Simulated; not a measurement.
Computed with an electronic-structure code, DFT PBE, scalar-relativistic, plane waves, PAW. All cells share a 420 eV cutoff and Γ-centred k meshes spaced at most about 0.3 Å⁻¹ (2π included). No spin polarisation.

These are static total energies at zero pressure.

Compare these two cells of Al2BN3, each relaxed at this level.

1.

```xyz
12
Lattice="2.9667 0.0000 0.0000 -1.4834 2.5692 0.0000 0.0000 0.0000 14.4109" Properties=species:S:1:pos:R:3 pbc="T T T"
Al    1.4834    0.8564    2.4769
Al    1.4834    0.8564    7.1032
Al    0.0000    1.7128    9.6824
Al    0.0000    1.7128   14.3086
B     1.4834    0.8564   12.1192
B     0.0000    1.7128    4.9138
N     1.4834    0.8564    4.3844
N     1.4834    0.8564    8.9855
N     1.4834    0.8564   13.6395
N     0.0000    1.7128    1.7801
N     0.0000    1.7128    6.4341
N     0.0000    1.7128   11.5898
```

2.

```xyz
6
Lattice="2.5356 -4.3325 0.0000 2.5356 4.3325 0.0000 -1.6321 0.0000 2.6507" Properties=species:S:1:pos:R:3 pbc="T T T"
Al    2.5863    1.4304    2.2755
Al    2.5863   -1.4304    2.2755
B     1.6569    0.0000    0.1148
N     2.4382    1.3037    0.3185
N     0.2440    0.0000    0.0202
N     2.4382   -1.3037    0.3185
```

Task: Which would you expect to be lower, and how large is the difference?

Result: Cell 2 is lower, by 99 meV/atom. Cell 1 has Al and B ordered on wurtzite sites, space group P6_3mc (No. 186), 9.2 Å³/atom and a gap of 4.32 eV on its mesh; cell 2 has Al and B ordered on zinc blende sites, space group Cm (No. 8), 9.7 Å³/atom and a gap of 2.85 eV. Counting N atoms around Al and B (those within 1.25 times the shortest such distance or 1.15 times the sum of covalent radii; a plus sign parts nearer from farther groups), cell 1 has Al 4, B 1+3 and cell 2 has Al 4, B 3. The lower one is the more open, so pressure narrows the difference. In cell 1, around Al on its first site lie 4 N at 1.85–1.91 Å; B is surrounded by 1 N at 1.52 Å and 3 N at 1.79 Å; N on its first site is surrounded by 3 B at 1.79 Å and 1 Al at 1.91 Å; 3 more sites not described. In cell 2, around Al lie 4 N at 1.85–1.97 Å; B has 1 N at 1.42 Å and 2 N at 1.53 Å; around N on a site of symmetry 1 lie 1 B at 1.53 Å and 3 Al at 1.90–1.97 Å; 1 more site not described. Both come from invented guesses.

Kohn–Sham gaps at this level usually fall short of measured ones. Cells relaxed within their symmetry can be saddle points.
